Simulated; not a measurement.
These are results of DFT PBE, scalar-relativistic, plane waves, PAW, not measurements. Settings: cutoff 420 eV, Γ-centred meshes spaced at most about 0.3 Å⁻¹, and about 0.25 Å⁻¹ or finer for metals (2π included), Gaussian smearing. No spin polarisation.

All energies are static (0 K, no zero-point motion).

Two forms of Si3AsF were relaxed alike.

1.

```cif
data_structure
_symmetry_space_group_name_H-M 'P6/mmm'
_symmetry_Int_Tables_number 191
_cell_length_a 5.2677
_cell_length_b 5.2677
_cell_length_c 4.2446
_cell_angle_alpha 90.000
_cell_angle_beta 90.000
_cell_angle_gamma 120.000
_cell_volume 102.00
loop_
_atom_site_label
_atom_site_type_symbol
_atom_site_symmetry_multiplicity
_atom_site_Wyckoff_symbol
_atom_site_fract_x
_atom_site_fract_y
_atom_site_fract_z
_atom_site_occupancy
Si1 Si 3 f 0.50000 0.00000 0.00000 1
As1 As 1 a 0.00000 0.00000 0.00000 1
F1 F 1 b 0.00000 0.00000 0.50000 1
```

2.

```cif
data_structure
_symmetry_space_group_name_H-M 'R32:H'
_symmetry_Int_Tables_number 155
_cell_length_a 6.7262
_cell_length_b 6.7262
_cell_length_c 7.4023
_cell_angle_alpha 90.000
_cell_angle_beta 90.000
_cell_angle_gamma 120.000
_cell_volume 290.03
loop_
_atom_site_label
_atom_site_type_symbol
_atom_site_symmetry_multiplicity
_atom_site_Wyckoff_symbol
_atom_site_fract_x
_atom_site_fract_y
_atom_site_fract_z
_atom_site_occupancy
Si1 Si 9 e 0.00000 0.32245 0.50000 1
As1 As 3 a 0.00000 0.00000 0.00000 1
F1 F 3 b 0.00000 0.00000 0.50000 1
```

Question: Which form is favoured at zero pressure, and by what margin per atom?

Answer: Cell 2 is lower, by 229 meV/atom. Cell 1 has space group P6/mmm (No. 191), 20.4 Å³/atom and no gap on its mesh; cell 2 has space group R32 (No. 155), 19.3 Å³/atom and no gap. Counting As or Si atoms around F (for each partner element, those within 1.25 times its shortest distance or 1.15 times the sum of covalent radii, where it is the nearest in units of that sum or under 1.3; the shortest distance is added where it is long for a bond), cell 1 has F 2 from 2.1 Å and cell 2 has F 3 from 2.2 Å. Cell 2 holds Si–Si chains (shortest 2.47 Å); in cell 1 the shortest Si–Si distance is 2.63 Å, near bonding range too. The denser one is the lower, and pressure would at first widen the difference. Even the lower one lies +0.06 eV/atom against the reference forms of the elements (uncorrected), a margin that errors in the energy of the gaseous reference can exceed. In cell 1, Si is surrounded by 2 As at 2.63 Å and 4 Si at 2.63 Å; around As lie 2 F at 2.12 Å and 6 Si at 2.63 Å; around F lie 2 As at 2.12 Å. In cell 2, Si is surrounded by 1 F at 2.17 Å, 2 Si at 2.47 Å and 2 As at 2.59 Å; As has 6 Si at 2.59 Å; F has 3 Si at 2.17 Å. Both come from invented guesses.

Cells relaxed within their symmetry can be saddle points.
